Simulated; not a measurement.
Input

```yaml
crystal:
  lattice:
    - [-1.5764210372, 1.5764210372, 1.5764210372]
    - [1.5764210372, -1.5764210372, 1.5764210372]
    - [1.5764210372, 1.5764210372, -1.5764210372]
  atoms:
    - { symbol: Mo, position: [0.0, 0.0, 0.0] }
hamiltonian:
  xc: r2scan
  pseudopotentials:
    kind: paw
    paw:
      Mo: "pseudopotentials/Mo.paw"
basis:
  ecutwfc: 500
  fft_grid_basis: typed
kpoints:
  mp_grid: { grid: [14, 14, 14], shift: [0, 0, 0] }
magnetization:
  spin_polarized: false
scf:
  occupations: { method: cold, width: 0.01 }
  lower_state_search: "off"
output:
  stress: true
```

Output

```
Engine: dft, aarch64-unknown-linux-gnu
Pseudopotentials: kind: paw
Pseudopotential: Mo, paw, valence charge 14, recommended cutoff 500 eV (meta_gga) 
Functional definition: r2SCAN
  parameter k0 = 0.174
  parameter k1 = 0.065
  parameter a1 = 4.9479
  exchange = r2scan_x(k0 = k0, k1 = k1, a1 = a1)
  correlation = r2scan_c
Crystal: 1 atoms, lattice volume = 15.670 Å³
Basis set: ecut = 500 eV, 381 PW (Γ), exchange–correlation on 80×80×80 points (64 copies of the dense FFT grid, shifted against one another)
Bands: 11, of which v1, the nominal top of the filled ones, is band 7 counted from 1 (6 counted from 0)
Symmetry: 48 space group operations
Space group: Im-3m (ITA 229), of the structure as read, at distance tolerance 2.5e-5 Å
k-points: 104 of 2744
Non-local potential: Mo, projectors of the file, l = 0: 3, l = 1: 2, l = 2: 2, l = 3: 1
PAW form: soft (Blöchl's): semilocal exchange-correlation on the pseudo side does not see the compensation charge
PAW frozen core: Mo, regenerated for the run's functional (the file was generated under x = pbe(κ = 0.804, μ = 0.2195149727645171), c = pbe(β = 0.06672455060314922))
PAW one-centre angular grid: Mo, 590 points (default); XC on 160 Gauss nodes
Initial density: superposition of atomic densities (neutral atoms: chi_scale 0, normalization atom), corrected by the library's trained network
Initial wavefunctions: pseudopotential atomic-orbital guess
Functional: x = r2scan, c = r2scan; τ floored in thin density (d = 2e-4 eV/Å³)
SCF iter   1: F=—  HF=-4967.584645 eV  |F-HF|=—  |Δ(HF+E_count)|=         —  Δρ=1.01e-2  dr2=1.38e-2  dr2_τ=2.02e-2  ethr=1.77e-3  ⟨swp⟩=6.0  Hψ=7122  notcnv=0
SCF iter   2: F=—  HF=-4967.583306 eV  |F-HF|=—  |Δ(HF+E_count)|=   1.34e-3  S|Δr|=    0.00e0  Δρ=3.15e-3  dr2=3.60e-4  dr2_τ=5.83e-4  ethr=9.86e-5  ⟨swp⟩=3.0  Hψ=3043  notcnv=0  defer=14
SCF iter   3: F=—  HF=-4967.583567 eV  |F-HF|=—  |Δ(HF+E_count)|=   2.61e-4  S|Δr|=    0.00e0  Δρ=1.42e-3  dr2=6.62e-5  dr2_τ=1.73e-5  ethr=2.57e-6  ⟨swp⟩=2.1  Hψ=1575  notcnv=0  defer=14
SCF iter   4: F=—  HF=-4967.583636 eV  |F-HF|=—  |Δ(HF+E_count)|=   6.88e-5  S|Δr|=    0.00e0  Δρ=5.32e-5  dr2=1.89e-7  dr2_τ=5.14e-8  ethr=4.73e-7  ⟨swp⟩=2.9  Hψ=1913  notcnv=0  defer=14
SCF iter   5: F=-4967.583636 eV  HF=-4967.583636 eV  |F-HF|=3.24e-9  |Δ(HF+E_count)|=   6.18e-8  S|Δr|=    0.00e0  Δρ=8.43e-6  dr2=2.69e-9  dr2_τ=5.33e-10  ethr=7.14e-10  ⟨swp⟩=4.0  Hψ=3657  notcnv=0
SCF 1 converged in 5 iterations: F = -4967.583636 eV  dr2 = 2.69e-9
SCF converged after 5 iterations
Stability not checked: this state was not tested for a lower state beside it, because cold or Methfessel-Paxton smearing, or corrected tetrahedra, fill the levels in a way that the test cannot read (fill_not_monotonic; see scf.lower_state_search)
Free energy (F): -4967.583636 eV
Harris-Foulkes:  -4967.583636 eV  (|F-HF|=3.24e-9)
Internal energy: -4967.583608 eV  (E = F + TS)
E sigma→0 (E₀):  -4967.583627 eV
Entropy (-TS):   -0.000029 eV (-0.029 meV/atom)
Fermi energy:    21.037768 eV
--- Per-component energies (eV) ---
  E_band       = -68.614859
  E_kinetic    = 439.719619
  E_local      = -782.531547  (includes V_loc(G=0)·N_el)
  E_nonlocal   = 142.036184
  E_hartree    = 257.916855
  E_xc         = -178.539937
  E_vxc        = -256.304151  (∫ρ·V_xc dr)
  E_paw        = -3217.096773  (= ΣΔE_a)
  E_vpaw       = -144.340249  (= ΣTr[D̂ρ^β])
  E_aug_tail   = 0.000003  (compensation charges beyond the density's cutoff)
  E_vtau       = 16.971915  (kinetic-family band-sum trace: ∫τ·v_τ [+ j·A + Jᵃ·Aᵃ] dr)
  E_ewald      = -1628.866808
  E_core_change = -0.221204  (= ΣΔE_core)
  E_smearing   = -0.000029  (= −TS)
  E_closure    = -0.000000  (closes the sum)
  Σ components = -4967.583636   (vs F -4967.583636, Δ=0.00e0)
--- Stress (GPa, compression-positive) ---
        0.104445       0.000000       0.000000
       -0.000000       0.104445       0.000000
       -0.000000      -0.000000       0.104445
  P = ⅓ Tr σ = 0.1044 GPa (1.044 kbar)
```

Launched by

```sh
dft run input.yaml --threads 2 --pin off --max-ram 5120MiB --backend cpu --events-out ev --progress --plain --runs-dir out
```

On 2 threads of Arm Neoverse V1 (shared host) this took about 1.5 s of wall time and 2.7 s of CPU time, with 0.31 GiB at the peak.
